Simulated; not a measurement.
# CdO: properties of a relaxed candidate, part 2 of 4

Aim: for this structure of CdO, fit an equation of state.

DFT PBE, scalar-relativistic, plane waves, PAW. The steps go on from the part before.

### 5 Point at V/V0 = 0.94

Input file input.yaml:

```yaml
crystal:
  lattice:
    - [3.57154375, 0.0, 0.0]
    - [-1.785771875, 3.0930476183, 0.0]
    - [0.0, 0.0, 11.5158888091]
  atoms:
    - { symbol: Cd, position: [0.6666666667, 0.3333333333, 0.844667] }
    - { symbol: Cd, position: [0.3333333333, 0.6666666667, 0.344667] }
    - { symbol: Cd, position: [0.0, 0.0, 0.594944] }
    - { symbol: Cd, position: [0.0, 0.0, 0.094944] }
    - { symbol: O, position: [0.6666666667, 0.3333333333, 0.655421] }
    - { symbol: O, position: [0.3333333333, 0.6666666667, 0.155421] }
    - { symbol: O, position: [0.0, 0.0, 0.404968] }
    - { symbol: O, position: [0.0, 0.0, 0.904968] }
basis:
  ecutwfc: 420
kpoints:
  mp_grid: { grid: [12, 12, 4] }
hamiltonian:
  xc: pbe
scf:
  occupations: { method: gaussian, width: 0.1 }
output:
  forces: true
  stress: true
  eigenvalues: true
relax:
  adjacent_minimum: "off"
  f_tol: 0.01
  max_steps: 30
  cell: { stress_tol: 0.1, fix: [volume] }
```

Run with:

```console
dft run input.yaml --threads 4 --pin off --max-ram 8192MiB --backend cpu --events-out ev --progress --plain --runs-dir out
```

The log of the run:

```text
Warning: RAYON_NUM_THREADS=4 ignored (pool sized by the plan → 4); use --threads N
Engine: dft, aarch64-unknown-linux-gnu
Pseudopotentials: kind: paw
Pseudopotential: Cd, paw, valence charge 20, recommended cutoff 420 eV (normal), Cd.paw
Pseudopotential: O, paw, valence charge 6, recommended cutoff 420 eV (normal), O.paw
Functional definition: PBE
  parameter kappa = 0.804
  parameter beta = 0.06672455060314922
  exchange = pbe_x(kappa = kappa, mu = beta*pi^2/3)
  correlation = pbe_c(beta = beta)
Crystal: 8 atoms, lattice volume = 127.216 Å³
Basis set: ecut = 420 eV, 2433 PW (Γ), exchange–correlation on 48×48×160 points (8 copies of the dense FFT grid, shifted against one another)
Bands: 63, of which v1, the nominal top of the filled ones, is band 52 counted from 1 (51 counted from 0)
Symmetry: 12 space group operations
Space group: P63mc (ITA 186), of the structure as read, at distance tolerance 5.0e-5 Å
k-points: 57 of 576 (time reversal used)
Non-local potential: Cd, projectors of the file, l = 0: 3, l = 1: 2, l = 2: 2, l = 3: 1
Non-local potential: O, projectors of the file, l = 0: 2, l = 1: 2, l = 2: 1
PAW form: soft (Blöchl's): semilocal exchange-correlation on the pseudo side does not see the compensation charge
PAW one-centre angular grid: Cd, 590 points (default); XC on 64 Gauss nodes
PAW one-centre angular grid: O, 110 points (default); XC on 64 Gauss nodes
Initial density: superposition of atomic densities (neutral atoms: chi_scale 0, normalization atom), corrected by the library's trained network
Initial wavefunctions: pseudopotential atomic-orbital guess
Functional: x = pbe(κ = 0.804, μ = 0.2195149727645171), c = pbe(β = 0.06672455060314922)
SCF iter   1: F=—  HF=-35285.532424 eV  |F-HF|=—  |Δ(HF+E_count)|=         —  Δρ=1.24e-3  dr2=1.25e-3  ethr=1.77e-3  ⟨swp⟩=5.6  Hψ=12140  notcnv=0  defer=42
preconditioner: auto → Resta (q_TF=auto, 2.638 Å⁻¹)  ε∞=5.5  [insulator: Δε(μ)=0.385 eV  Ē_g=13.221 eV  σ=0.100 eV  W_gap=0.88  n_scr=50 (ndim 8)  ℏωp=27.9 eV  f_vac=0.122  D(μ)=0.11/eV (n_scr^D=0)  ε∞_Penn≈5.5]
SCF iter   2: F=—  HF=-35285.534888 eV  |F-HF|=—  |Δ(HF+E_count)|=   2.46e-3  Δρ=5.44e-4  dr2=2.27e-4  ethr=1.20e-6  ⟨swp⟩=2.3  Hψ=6232  notcnv=0  defer=61
SCF iter   3: F=—  HF=-35285.535059 eV  |F-HF|=—  |Δ(HF+E_count)|=   1.71e-4  Δρ=2.86e-4  dr2=6.91e-5  ethr=2.19e-7  ⟨swp⟩=2.0  Hψ=5087  notcnv=0  defer=61
SCF iter   4: F=—  HF=-35285.535264 eV  |F-HF|=—  |Δ(HF+E_count)|=   2.05e-4  Δρ=1.49e-4  dr2=2.22e-5  ethr=6.65e-8  ⟨swp⟩=2.0  Hψ=5379  notcnv=0  defer=61
SCF iter   5: F=—  HF=-35285.535273 eV  |F-HF|=—  |Δ(HF+E_count)|=   9.18e-6  Δρ=4.79e-5  dr2=3.52e-6  ethr=2.14e-8  ⟨swp⟩=2.3  Hψ=5066  notcnv=0  defer=61
SCF iter   6: F=—  HF=-35285.535275 eV  |F-HF|=—  |Δ(HF+E_count)|=   1.47e-6  Δρ=1.89e-5  dr2=5.05e-7  ethr=3.38e-9  ⟨swp⟩=2.1  Hψ=4323  notcnv=0  defer=61
SCF iter   7: F=-35285.535275 eV  HF=-35285.535275 eV  |F-HF|=2.02e-8  |Δ(HF+E_count)|=   6.84e-7  Δρ=7.20e-6  dr2=5.44e-8  ethr=9.62e-11  ⟨swp⟩=6.6  Hψ=14761  notcnv=0
SCF 1 converged in 7 iterations: F = -35285.535275 eV  dr2 = 5.44e-8
relax step   1: F+E_penalty+E_count = -35285.53527524 eV  Δ(F+E_penalty+E_count) = +0.000e0 eV  max|allowed force component| = 1.701e-2 eV/Å  Δτ_max = 0.0000 Å  P = +6.613 GPa  Ω = 127.216 Å³  fix = [volume]  reactions: volume +6.613 GPa  (7 SCF iters, dr2 threshold 1.00e-7 eV, accepted)
Initial density: handed on by an earlier stage of this run
Initial wavefunctions: those handed on with the density
iter 1 solved again at ethr=7.60e-8 eV; its pass at ethr=3.10e-3 eV (dr2=7.90e-5 eV) is discarded
SCF iter   1: F=—  HF=-35285.535496 eV  |F-HF|=—  |Δ(HF+E_count)|=         —  Δρ=3.37e-4  dr2=7.35e-5  ethr=7.60e-8  ⟨swp⟩=2.3  Hψ=14209  notcnv=0
preconditioner: auto → Resta (q_TF=auto, 2.638 Å⁻¹)  ε∞=5.5  [insulator: Δε(μ)=0.381 eV  Ē_g=13.216 eV  σ=0.100 eV  W_gap=0.88  n_scr=50 (ndim 8)  ℏωp=27.9 eV  f_vac=0.121  D(μ)=0.11/eV (n_scr^D=0)  ε∞_Penn≈5.5]
SCF iter   2: F=—  HF=-35285.535593 eV  |F-HF|=—  |Δ(HF+E_count)|=   9.65e-5  Δρ=1.72e-4  dr2=1.80e-5  ethr=7.07e-8  ⟨swp⟩=2.2  Hψ=5281  notcnv=0
SCF iter   3: F=—  HF=-35285.535594 eV  |F-HF|=—  |Δ(HF+E_count)|=   1.55e-6  Δρ=2.95e-5  dr2=8.84e-7  ethr=1.73e-8  ⟨swp⟩=2.0  Hψ=5201  notcnv=0
SCF iter   4: F=—  HF=-35285.535594 eV  |F-HF|=—  |Δ(HF+E_count)|=   2.43e-7  Δρ=2.05e-5  dr2=4.62e-7  ethr=8.50e-10  ⟨swp⟩=2.0  Hψ=5644  notcnv=0
SCF iter   5: F=-35285.535594 eV  HF=-35285.535594 eV  |F-HF|=2.44e-9  |Δ(HF+E_count)|=   2.84e-8  Δρ=4.83e-6  dr2=3.04e-8  ethr=4.91e-11  ⟨swp⟩=2.5  Hψ=12613  notcnv=0
SCF 2 converged in 5 iterations: F = -35285.535594 eV  dr2 = 3.04e-8
relax step   2: F+E_penalty+E_count = -35285.53559443 eV  Δ(F+E_penalty+E_count) = -3.192e-4 eV  max|allowed force component| = 1.525e-2 eV/Å  Δτ_max = 0.0023 Å  P = +6.603 GPa  Ω = 127.216 Å³  energy of the carried Pulay correction = -2.794e-16 eV  fix = [volume]  reactions: volume +6.603 GPa  (5 SCF iters, dr2 threshold 5.10e-8 eV, accepted)
Basis set: ecut = 420 eV, 2445 PW (Γ), exchange–correlation on 48×48×160 points (8 copies of the dense FFT grid, shifted against one another)
iter 1 solved again at ethr=2.46e-7 eV; its pass at ethr=3.10e-3 eV (dr2=2.55e-4 eV) is discarded
SCF iter   1: F=—  HF=-35285.535845 eV  |F-HF|=—  |Δ(HF+E_count)|=         —  Δρ=6.45e-4  dr2=2.54e-4  ethr=2.46e-7  ⟨swp⟩=2.3  Hψ=14581  notcnv=0
preconditioner: auto → Resta (q_TF=auto, 2.638 Å⁻¹)  ε∞=5.5  [insulator: Δε(μ)=0.381 eV  Ē_g=13.215 eV  σ=0.100 eV  W_gap=0.88  n_scr=50 (ndim 8)  ℏωp=27.9 eV  f_vac=0.121  D(μ)=0.11/eV (n_scr^D=0)  ε∞_Penn≈5.5]
SCF iter   2: F=—  HF=-35285.535798 eV  |F-HF|=—  |Δ(HF+E_count)|=   4.73e-5  Δρ=3.26e-4  dr2=6.21e-5  ethr=2.44e-7  ⟨swp⟩=2.0  Hψ=5365  notcnv=0
SCF iter   3: F=—  HF=-35285.535878 eV  |F-HF|=—  |Δ(HF+E_count)|=   7.95e-5  Δρ=6.55e-5  dr2=4.55e-6  ethr=5.97e-8  ⟨swp⟩=2.0  Hψ=5364  notcnv=0
SCF iter   4: F=—  HF=-35285.535877 eV  |F-HF|=—  |Δ(HF+E_count)|=   3.32e-7  Δρ=4.90e-5  dr2=2.75e-6  ethr=4.37e-9  ⟨swp⟩=2.0  Hψ=5644  notcnv=0
SCF iter   5: F=—  HF=-35285.535877 eV  |F-HF|=—  |Δ(HF+E_count)|=   1.39e-7  Δρ=9.93e-6  dr2=1.18e-7  ethr=2.65e-9  ⟨swp⟩=2.0  Hψ=5179  notcnv=0
SCF iter   6: F=—  HF=-35285.535877 eV  |F-HF|=—  |Δ(HF+E_count)|=   6.49e-8  Δρ=7.92e-6  dr2=6.61e-8  ethr=1.13e-10  ⟨swp⟩=2.0  Hψ=5638  notcnv=0
SCF iter   7: F=-35285.535877 eV  HF=-35285.535877 eV  |F-HF|=1.67e-9  |Δ(HF+E_count)|=   2.15e-9  Δρ=1.35e-6  dr2=2.05e-9  ethr=1.40e-11  ⟨swp⟩=2.1  Hψ=12217  notcnv=0
SCF 3 converged in 7 iterations: F = -35285.535877 eV  dr2 = 2.05e-9
relax step   3: F+E_penalty+E_count = -35285.53587711 eV  Δ(F+E_penalty+E_count) = -2.827e-4 eV  max|allowed force component| = 1.994e-2 eV/Å  Δτ_max = 0.0036 Å  P = +6.584 GPa  Ω = 127.216 Å³  energy of the carried Pulay correction = -2.235e-16 eV  fix = [volume]  reactions: volume +6.584 GPa  (7 SCF iters, dr2 threshold 1.45e-8 eV, accepted)
iter 1 solved again at ethr=1.43e-7 eV; its pass at ethr=3.10e-3 eV (dr2=1.49e-4 eV) is discarded
SCF iter   1: F=—  HF=-35285.535970 eV  |F-HF|=—  |Δ(HF+E_count)|=         —  Δρ=5.30e-4  dr2=1.65e-4  ethr=1.43e-7  ⟨swp⟩=2.3  Hψ=14169  notcnv=0
preconditioner: auto → Resta (q_TF=auto, 2.638 Å⁻¹)  ε∞=5.5  [insulator: Δε(μ)=0.380 eV  Ē_g=13.214 eV  σ=0.100 eV  W_gap=0.88  n_scr=50 (ndim 8)  ℏωp=27.9 eV  f_vac=0.121  D(μ)=0.11/eV (n_scr^D=0)  ε∞_Penn≈5.5]
SCF iter   2: F=—  HF=-35285.535934 eV  |F-HF|=—  |Δ(HF+E_count)|=   3.65e-5  Δρ=2.59e-4  dr2=3.74e-5  ethr=1.43e-7  ⟨swp⟩=2.2  Hψ=5420  notcnv=0
SCF iter   3: F=—  HF=-35285.535992 eV  |F-HF|=—  |Δ(HF+E_count)|=   5.85e-5  Δρ=4.39e-5  dr2=1.67e-6  ethr=3.60e-8  ⟨swp⟩=2.0  Hψ=5586  notcnv=0
SCF iter   4: F=—  HF=-35285.536007 eV  |F-HF|=—  |Δ(HF+E_count)|=   1.50e-5  Δρ=3.42e-5  dr2=1.37e-6  ethr=1.61e-9  ⟨swp⟩=2.0  Hψ=5644  notcnv=0
SCF iter   5: F=—  HF=-35285.536007 eV  |F-HF|=—  |Δ(HF+E_count)|=   1.07e-7  Δρ=7.22e-6  dr2=6.71e-8  ethr=1.32e-9  ⟨swp⟩=2.0  Hψ=5223  notcnv=0
SCF iter   6: F=—  HF=-35285.536007 eV  |F-HF|=—  |Δ(HF+E_count)|=   3.39e-8  Δρ=5.55e-6  dr2=3.31e-8  ethr=2.51e-11  ⟨swp⟩=4.2  Hψ=10773  notcnv=0
SCF iter   7: F=-35285.536007 eV  HF=-35285.536007 eV  |F-HF|=1.46e-10  |Δ(HF+E_count)|=   1.08e-9  Δρ=1.41e-6  dr2=2.36e-9  ethr=2.51e-11  ⟨swp⟩=4.0  Hψ=9376  notcnv=0
SCF 4 converged in 7 iterations: F = -35285.536007 eV  dr2 = 2.36e-9
relax step   4: F+E_penalty+E_count = -35285.53600721 eV  Δ(F+E_penalty+E_count) = -1.301e-4 eV  max|allowed force component| = 1.229e-3 eV/Å  Δτ_max = 0.0034 Å  P = +6.570 GPa  Ω = 127.216 Å³  energy of the carried Pulay correction = -5.589e-17 eV  fix = [volume]  reactions: volume +6.570 GPa  (7 SCF iters, dr2 threshold 2.61e-8 eV, accepted)
Initial wavefunctions: pseudopotential atomic-orbital guess (no wavefunctions were taken with the density)
iter 1 solved again at ethr=1.16e-7 eV; its pass at ethr=3.10e-3 eV (dr2=1.21e-4 eV) is discarded
SCF iter   1: F=—  HF=-35285.535868 eV  |F-HF|=—  |Δ(HF+E_count)|=         —  Δρ=4.43e-5  dr2=2.31e-7  ethr=1.16e-7  ⟨swp⟩=3.0  Hψ=20412  notcnv=0
preconditioner: auto → Resta (q_TF=auto, 2.638 Å⁻¹)  ε∞=5.5  [insulator: Δε(μ)=0.381 eV  Ē_g=13.214 eV  σ=0.100 eV  W_gap=0.88  n_scr=50 (ndim 8)  ℏωp=27.9 eV  f_vac=0.121  D(μ)=0.11/eV (n_scr^D=0)  ε∞_Penn≈5.5]
SCF iter   2: F=—  HF=-35285.535982 eV  |F-HF|=—  |Δ(HF+E_count)|=   1.15e-4  Δρ=2.44e-5  dr2=6.87e-8  ethr=2.22e-10  ⟨swp⟩=2.2  Hψ=6615  notcnv=0
SCF iter   3: F=—  HF=-35285.535988 eV  |F-HF|=—  |Δ(HF+E_count)|=   5.24e-6  Δρ=4.16e-6  dr2=4.84e-9  ethr=6.60e-11  ⟨swp⟩=2.0  Hψ=5644  notcnv=0
SCF iter   4: F=—  HF=-35285.535988 eV  |F-HF|=—  |Δ(HF+E_count)|=   1.22e-7  Δρ=1.21e-6  dr2=1.29e-9  ethr=4.66e-12  ⟨swp⟩=2.0  Hψ=5644  notcnv=0
SCF iter   5: F=-35285.535988 eV  HF=-35285.535988 eV  |F-HF|=2.33e-10  |Δ(HF+E_count)|=  2.91e-11  Δρ=5.25e-7  dr2=1.59e-10  ethr=1.00e-12  ⟨swp⟩=2.0  Hψ=12424  notcnv=0
SCF 5 converged in 5 iterations: F = -35285.535988 eV  dr2 = 1.59e-10
relax step   5: F+E_penalty+E_count = -35285.53598785 eV  Δ(F+E_penalty+E_count) = +1.936e-5 eV  max|allowed force component| = 1.152e-3 eV/Å  Δτ_max = 0.0000 Å  P = +6.571 GPa  Ω = 127.216 Å³  fix = [volume]  reactions: volume +6.571 GPa  stress off target by 2.96e-2 GPa on what of the cell is left free  SCF on the basis re-selected at this cell (its energy is not comparable with the rows above)  (5 SCF iters)
basis re-selected at this cell: Δ(F+E_penalty+E_count) = +1.936e-5 eV, ΔP = +0.001 GPa vs the last step (what re-selecting the basis moved, of the pressure what is left beyond the Pulay correction that the steps carried, after the strain that the cell walked since its last selection, with what the two solves' SCF thresholds leave and, on support functions, any second-order correction that the steps lacked; it is no measure of the basis error at this ecutwfc). This SCF's stress stands 2.96e-2 GPa from its target on what of the cell is left free (relax.cell.stress_tol is 1.00e-1 GPa) and its largest allowed force component is 1.15e-3 eV/Å (relax.f_tol is 1.00e-2 eV/Å): within both
SCF converged after 5 iterations
Free energy (F): -35285.535988 eV
Harris-Foulkes:  -35285.535988 eV  (|F-HF|=2.33e-10)
Internal energy: -35285.535460 eV  (E = F + TS)
E sigma→0 (E₀):  -35285.535724 eV
Entropy (-TS):   -0.000528 eV (-0.066 meV/atom)
Fermi energy:    9.378639 eV
--- Per-component energies (eV) ---
  E_band       = -1740.272745
  E_kinetic    = 2719.703777
  E_local      = -14429.825448  (includes V_loc(G=0)·N_el)
  E_nonlocal   = 333.955507
  E_hartree    = 6603.947469
  E_xc         = -1000.267974
  E_vxc        = -1260.752435  (∫ρ·V_xc dr)
  E_paw        = -16970.430633  (= ΣΔE_a)
  E_vpaw       = -2311.258638  (= ΣTr[D̂ρ^β])
  E_aug_tail   = 0.009685  (compensation charges beyond the density's cutoff)
  E_ewald      = -12542.627843
  E_smearing   = -0.000528  (= −TS)
  E_closure    = 0.000000  (closes the sum)
  Σ components = -35285.535988   (vs F -35285.535988, Δ=0.00e0)
--- Forces (eV/Å), atoms counted from 1 ---
  atom   1  Cd     0.00000000     0.00000000    -0.00004533
  atom   2  Cd    -0.00000000    -0.00000000    -0.00004533
  atom   3  Cd    -0.00000000    -0.00000000     0.00054970
  atom   4  Cd     0.00000000     0.00000000     0.00054970
  atom   5  O     -0.00000000    -0.00000000    -0.00115114
  atom   6  O      0.00000000     0.00000000    -0.00115114
  atom   7  O     -0.00000000    -0.00000000     0.00064952
  atom   8  O      0.00000000     0.00000000     0.00064952
  max |Σ_I F_I| component: 5.48e-6 eV/Å
--- Stress (GPa, compression-positive) ---
        6.585756      -0.000000       0.000000
        0.000000       6.585756       0.000000
        0.000000       0.000000       6.541336
  P = ⅓ Tr σ = 6.5709 GPa (65.709 kbar)
--- Band table (eV; the first three rows and the last of 57) ---
  k-point 0: bands = ["-90.8803", "-90.8803", "-90.8642", "-90.8642", "-51.9860", "-51.9853", "-51.9717", "-51.9717", "-51.9717", "-51.9717", "-51.9664", "-51.9658", "-51.9568", "-51.9568", "-51.9568", "-51.9568", "-7.7515", "-7.6074", "-7.5806", "-7.4467", "2.1621", "2.1621", "2.2194", "2.2460", "2.2460", "2.3008", "2.3008", "2.3695", "2.3695", "2.4522", "2.4657", "3.0827", "3.0827", "3.1162", "3.1162", "3.2077", "3.2077", "3.2760", "3.2760", "3.4141", "5.1184", "7.0475", "7.0680", "8.6080", "8.6080", "8.9484", "8.9484", "8.9732", "8.9732", "9.0427", "9.2435", "9.2958", "9.2958", "11.4603", "11.6106", "13.5438", "15.8737", "18.2238", "18.4458", "21.2499", "21.2499", "21.3834", "21.3834"]
  k-point 1: bands = ["-90.8803", "-90.8803", "-90.8642", "-90.8642", "-51.9859", "-51.9854", "-51.9717", "-51.9717", "-51.9717", "-51.9717", "-51.9664", "-51.9659", "-51.9568", "-51.9568", "-51.9568", "-51.9568", "-7.7393", "-7.6545", "-7.5350", "-7.4574", "2.1711", "2.1711", "2.2264", "2.2264", "2.2264", "2.3176", "2.3176", "2.3251", "2.3623", "2.3623", "2.6713", "3.0877", "3.0877", "3.1114", "3.1114", "3.2181", "3.2181", "3.2597", "3.2663", "3.2663", "5.3445", "6.4537", "7.6261", "8.6357", "8.6357", "8.6393", "8.8277", "8.8277", "9.0912", "9.0912", "9.2709", "9.2709", "9.6768", "10.8687", "12.2077", "13.3327", "16.0967", "17.4019", "19.4189", "21.2771", "21.2771", "21.3785", "21.3785"]
  k-point 2: bands = ["-90.8803", "-90.8803", "-90.8642", "-90.8642", "-51.9856", "-51.9856", "-51.9717", "-51.9717", "-51.9717", "-51.9717", "-51.9661", "-51.9661", "-51.9568", "-51.9568", "-51.9568", "-51.9568", "-7.7049", "-7.7049", "-7.4883", "-7.4883", "2.1951", "2.1951", "2.1951", "2.1951", "2.2551", "2.2551", "2.3431", "2.3431", "2.3431", "2.3431", "2.9565", "2.9565", "3.0997", "3.0997", "3.0997", "3.0997", "3.2425", "3.2425", "3.2425", "3.2425", "5.8533", "5.8533", "8.1492", "8.1492", "8.7135", "8.7135", "8.7135", "8.7135", "9.1993", "9.1993", "9.1993", "9.1993", "10.2454", "10.2454", "12.8320", "12.8320", "16.6479", "16.6479", "20.5814", "20.5814", "21.3379", "21.3379", "21.3379"]
  k-point 56: bands = ["-90.8801", "-90.8801", "-90.8640", "-90.8640", "-51.9849", "-51.9849", "-51.9756", "-51.9756", "-51.9749", "-51.9749", "-51.9657", "-51.9657", "-51.9604", "-51.9604", "-51.9599", "-51.9599", "-7.4022", "-7.4022", "-7.3740", "-7.3740", "2.3337", "2.3337", "2.5914", "2.5914", "2.6439", "2.6439", "2.7407", "2.7407", "3.0341", "3.0341", "3.0461", "3.0461", "3.0998", "3.0998", "3.1933", "3.1933", "3.6773", "3.6773", "3.7064", "3.7064", "5.6068", "5.6068", "5.8831", "5.8831", "6.6935", "6.6935", "7.3441", "7.3441", "7.9630", "7.9630", "8.1172", "8.1172", "15.4985", "15.4985", "15.6072", "15.6072", "16.2378", "16.2378", "16.4696", "16.4696", "17.6913", "17.6913", "18.1254"]
--- Relaxed structure (4 steps of the walk, 4 accepted, 1 SCFs on fresh bases) ---
  F+E_penalty+E_count = -35285.53598785 eV   max|allowed force component| = 1.152e-3 eV/Å   (the final SCF, on the basis selected at the relaxed cell)
  cell:  # Å, volume = 127.2155 Å³
    - [3.5816152717392584, -1.858370322415759e-19, 1.8583703224156448e-19]
    - [-1.7908076358696292, 3.101769811908503, -9.29185161207751e-20]
    - [5.992026836803889e-19, 2.658776858724485e-32, 11.451214385146944]
  atoms:
    - { symbol: Cd, position: [0.6666666666666667, 0.3333333333333333, 0.845424424478178] }
    - { symbol: Cd, position: [0.33333333333333337, 0.6666666666666669, 0.3454244244781781] }
    - { symbol: Cd, position: [-3.862888467914013e-20, -2.745916582643492e-32, 0.5955914581487267] }
    - { symbol: Cd, position: [-3.86288846791192e-20, 3.273429888654747e-32, 0.09559145814872673] }
    - { symbol: O, position: [0.6666666666666667, 0.3333333333333333, 0.6547453422644667] }
    - { symbol: O, position: [0.33333333333333337, 0.6666666666666669, 0.15474534226446676] }
    - { symbol: O, position: [4.350728195997509e-20, -3.071777501050052e-32, 0.4042387751086284] }
    - { symbol: O, position: [4.3507281960008863e-20, 3.3367340798101613e-32, 0.9042387751086284] }
```

It took 53 s on 4 threads of Arm Neoverse V2, shared host; peak memory 0.65 GiB.

The steps of the relaxation:

| step | E - E(step 1) (eV/cell) | largest force component (eV/Å) | pressure (GPa) | volume (Å³) |
| --- | --- | --- | --- | --- |
| 1 | 0.0000 | 0.0170 | 6.61 | 127.22 |
| 2 | -0.0003 | 0.0152 | 6.60 | 127.22 |
| 3 | -0.0006 | 0.0199 | 6.58 | 127.22 |
| 4 | -0.0007 | 0.0012 | 6.57 | 127.22 |
| 5 | -0.0007 | 0.0012 | 6.57 | 127.22 |

Step 1 is the start. Step 5 repeats the geometry before it on a plane-wave basis chosen anew for that cell, so its energy need not be comparable with the rows above.

|  | before | after | change |
| --- | --- | --- | --- |
| a (Å) | 3.572 | 3.582 | +0.3 % |
| b (Å) | 3.572 | 3.582 | +0.3 % |
| c (Å) | 11.516 | 11.451 | -0.6 % |
| volume (Å³/atom) | 15.90 | 15.90 | 0.0 % |
| shortest distance (Å) | 2.176 | 2.175 | 0.0 % |
| space group (0.01 Å) | P6_3mc | P6_3mc | same |

The run keeps the 12 symmetry operations of the start, so it could not have lowered the symmetry.

### 6 Point at V/V0 = 1.06

input.yaml: that of step 5 with these lines changed.

```diff
@@ -2,5 +2,5 @@
   lattice:
-    - [3.57154375, 0.0, 0.0]
-    - [-1.785771875, 3.0930476183, 0.0]
-    - [0.0, 0.0, 11.5158888091]
+    - [3.7174800367, 0.0, 0.0]
+    - [-1.8587400183, 3.2194321498, 0.0]
+    - [0.0, 0.0, 11.986437728]
   atoms:
```

Run with:

```console
dft run input.yaml --threads 4 --pin off --max-ram 8192MiB --backend cpu --events-out ev --progress --plain --runs-dir out
```

The log of the run (excerpt; [...] marks lines left out):

```text
[...]
relax step   3: F+E_penalty+E_count = -35285.56807993 eV  Δ(F+E_penalty+E_count) = +2.055e-5 eV  max|allowed force component| = 5.855e-3 eV/Å  Δτ_max = 0.0000 Å  P = -4.691 GPa  Ω = 143.456 Å³  fix = [volume]  reactions: volume -4.691 GPa  stress off target by 5.13e-3 GPa on what of the [...]
SCF converged after 5 iterations
Free energy (F): -35285.568080 eV
[...]
E sigma→0 (E₀):  -35285.567797 eV
[...]
    - { symbol: Cd, position: [-1.3579792732597176e-34, -1.4207734175082663e-34, 0.09489019349275027] }
    - { symbol: O, position: [0.6666666666666669, 0.3333333333333333, 0.6555629800878947] }
    - { symbol: O, position: [0.3333333333333333, 0.6666666666666667, 0.15556298008789476] }
    - { symbol: O, position: [-2.274866915746671e-34, -2.218400599268678e-34, 0.405078562485157] }
    - { symbol: O, position: [2.136879946149951e-34, 1.7697353095318337e-34, 0.9050785624851571] }
```

It took 36 s on 4 threads of Arm Neoverse V2, shared host; peak memory 0.68 GiB.

[end of part 2 of 4]
